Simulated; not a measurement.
Theory: DFT PBE, scalar-relativistic, plane waves, PAW. Cutoff 420 eV, Γ-centred meshes of about 0.25 Å⁻¹ or finer for metals and 0.3 Å⁻¹ for insulators (2π included), Gaussian smearing. No spin polarisation.

A search over trial structures of BW2 gave this relaxed cell.

```
CELL_PARAMETERS angstrom
3.09093 0.00000 0.00000
-1.54546 2.67682 0.00000
0.00000 0.00000 4.73459
ATOMIC_POSITIONS crystal
B 0.00000 0.00000 0.00000
W 0.33333 0.66667 0.26253
W 0.66667 0.33333 0.73747
```

Q: Is this structure dynamically stable?

A: As far as tested, yes. The phonons on a 3×3×2 q mesh of the computed 3-atom cell show no imaginary mode. (Phonon run: 12×12×8 k mesh, Gaussian smearing of 0.10 eV.) After random moves of the atoms it relaxes back. The optical modes at Γ run from 148 to 704 cm⁻¹, and the highest mode on the mesh lies at 728 cm⁻¹. The cell is of the cadmium iodide type. B has 6 W at 2.17 Å; W is surrounded by 3 B at 2.17 Å, 3 W at 2.87 Å and 9 W at 3.06–3.09 Å.

Spin–orbit coupling, which can matter for W, is left out. Phonons of metals hang on the k mesh and the smearing.

Wall times, where recorded: PBE cell relaxation (3 atoms), 52 s on one thread; PBE phonon run, 7.4 min on 3 threads. They ran on Intel Xeon Platinum 8375C (Ice Lake). The times give a sense of scale, and aren't a controlled comparison. The hosts were shared with other jobs. The program was a development build.
